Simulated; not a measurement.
## Phonon spectrum of YSc3O6

Method: DFT PBE, scalar-relativistic, plane waves, PAW. Plane waves to 420 eV; Γ-centred k mesh 6×6×6; fixed occupations. No spin polarisation. Phonons by linear response, acoustic sum rule imposed.

The cell, relaxed at this level:
```
Y Sc O
1.0
     2.73621    1.57975    4.82578
    -2.73621    1.57975    4.82578
     0.00000   -3.15951    4.82578
Y Sc O
1 3 6
Direct
  0.63614 0.63614 0.63614
  0.35696 0.35696 0.35696
  0.14515 0.14515 0.14515
  0.85306 0.85306 0.85306
  0.97688 0.55355 0.21980
  0.74548 0.06236 0.45063
  0.45063 0.74548 0.06236
  0.55355 0.21980 0.97688
  0.21980 0.97688 0.55355
  0.06236 0.45063 0.74548
```

The structure comes from a generated guess, relaxed at this level; another structure or a mixture of phases may lie lower.

Force constants from linear response on a 2×2×2 q mesh.

Question: Is the structure dynamically stable on this mesh?

Answer: Yes, on this mesh: no mode is imaginary.

Question: Give the frequencies (cm⁻¹; i marks imaginary ones) at the irreducible q points, in fractions of the reciprocal vectors, the Γ row without the LO field.

Answer:
```
                   q  star                                                                                                              frequencies
   0.000 0.000 0.000     1        0 0 0 169 208 208 238 248 248 272 276 276 287 287 317 317 340 365 366 366 410 412 412 442 449 449 496 496 556 618
  0.000 0.000 -0.500     3  103 110 122 147 163 186 229 245 254 263 281 286 299 309 316 329 341 359 365 376 402 410 418 425 462 463 560 571 629 636
 0.000 -0.500 -0.500     3  102 119 135 167 171 213 215 222 239 245 258 276 282 293 323 337 351 360 367 395 404 412 423 448 455 469 551 565 608 629
-0.500 -0.500 -0.500     1  121 121 132 147 147 190 240 254 256 256 277 277 307 307 336 336 337 355 374 374 397 397 451 451 488 488 497 543 629 640
```

Cost: the PBE phonon run behind this needed 21 min (wall time) on 4 threads of Intel Xeon 6975P-C (Granite Rapids), with a peak memory of 3.1 GiB. Command: `dft run input.yaml --threads 4 --pin off --max-ram 8192MiB --backend cpu --events-out ev --progress --plain --runs-dir out`. The host was shared, and the program was a development build.
